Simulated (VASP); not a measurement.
# MoS₂: options of its dispersion term

MoS₂, R3m (no. 160), 3 atoms in the cell. PBE with TS with self-consistent screening; PAW potentials Mo_sv, S (PBE set). VASP 6.6.1.

Wanted: energy within 2 meV/atom; pressure within 0.1 GPa.

POSCAR:
```
MoS2
1.0
    1.5800000000      0.9122134253      6.1500000000
   -1.5800000000      0.9122134253      6.1500000000
    0.0000000000     -1.8244268506      6.1500000000
Mo S
1 2
Direct
    0.0000000000      0.0000000000      0.0000000000
    0.4170000000      0.4170000000      0.4170000000
    0.2500000000      0.2500000000      0.2500000000
```

## Self-consistent screening

| Self-consistent screening | Energy less reference (meV/atom) | Pressure (GPa) | SCF iterations | Time (s) |
|---|---|---|---|---|
| default | 0.0 | 2.42 | 15 | 98 |
| SCSRAD = 30 | -0.3 | 2.41 | 15 | 104 |
| SCSRAD = 60 | 0.0 | 2.42 | 15 | 101 |
| LSCALER0 = F | 161.5 | 4.88 | 15 | 102 |

Chosen: default; no other choice that stays within half of the tolerance saves 30 % of the time.

## The input

INCAR:
```
SYSTEM = MoS2
  PREC = Accurate
  ENCUT = 520
  EDIFF = 1E-7
  ISMEAR = 0
  SIGMA = 0.02
  LREAL = .FALSE.
  LASPH = .TRUE.
  ALGO = Normal
  NELM = 100
  ISIF = 2
  LWAVE = .FALSE.
  LCHARG = .FALSE.
  IVDW = 2
  LVDWSCS = .TRUE.
```

KPOINTS:
```
k-points
0
Gamma
  7 7 7
```

Commands:
```
cat potpaw_PBE.64/Mo_sv/POTCAR potpaw_PBE.64/S/POTCAR > POTCAR
mpirun -np 1 vasp_std > vasp.out
```

Limits: the k mesh, the cutoff and the smearing weren't tested, and some of these options change the model, not its accuracy.

The chosen input took VASP 6.6.1 98 s on 1 core (Intel Xeon Platinum 8488C (Sapphire Rapids)), a shared host.
